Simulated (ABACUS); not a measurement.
Runs of ABACUS 3.10.1 on TiP. It takes space group F-43m (No. 216, cubic). The conventional cell has a = 5.551 Å, b = 5.551 Å, c = 5.551 Å, α = 90.00°, β = 90.00°, γ = 90.00°. Around Ti (site symmetry -43m) lie 4 P at 2.40 Å. P (site symmetry -43m) is surrounded by 4 Ti at 2.40 Å. The cell was built by a generator and needn't be a form met in nature.

```tsv
task	level	k mesh	symmetry key	threshold of the eigensolver	path	points for each segment of the path	gap on the mesh (eV)	pressure (GPa)
single point	LDA	6 × 6 × 6	1	-	-	-	none	-4.2
single point	SCAN	6 × 6 × 6	1	-	-	-	none	(a)
single point	PBEsol	6 × 6 × 6	1	-	-	-	none	-2.5
single point	TPSS	6 × 6 × 6	1	-	-	-	none	0.0
```

Alike in all rows: potentials or basis SG15 ONCV 1.2 PBE, plane waves; no spin polarisation; cell as given; cutoff (eV) 1143; smearing fermi-dirac 0.05 eV.

Task: Estimate the missing entries.

Result: (a) -1.3.

Caveats: the potentials were made for another functional, which shifts forces and pressure.

A k mesh can miss the band edges.

A gap of «none» marks a metal or a gap under the smearing width.

Not every run made on this cell is shown here.

Wall times with 2 atoms in the input: LDA band structure, 14 s; PBEsol band structure, 16 s; TPSS band structure, 35 s; SCAN band structure, 47 s. They ran on 4 MPI ranks of AMD EPYC 7571. Launch command: `OMP_NUM_THREADS=1 mpirun -np 4 abacus > log`. Each time covers all that its run computed. The hosts were shared with other jobs, which can slow a run.
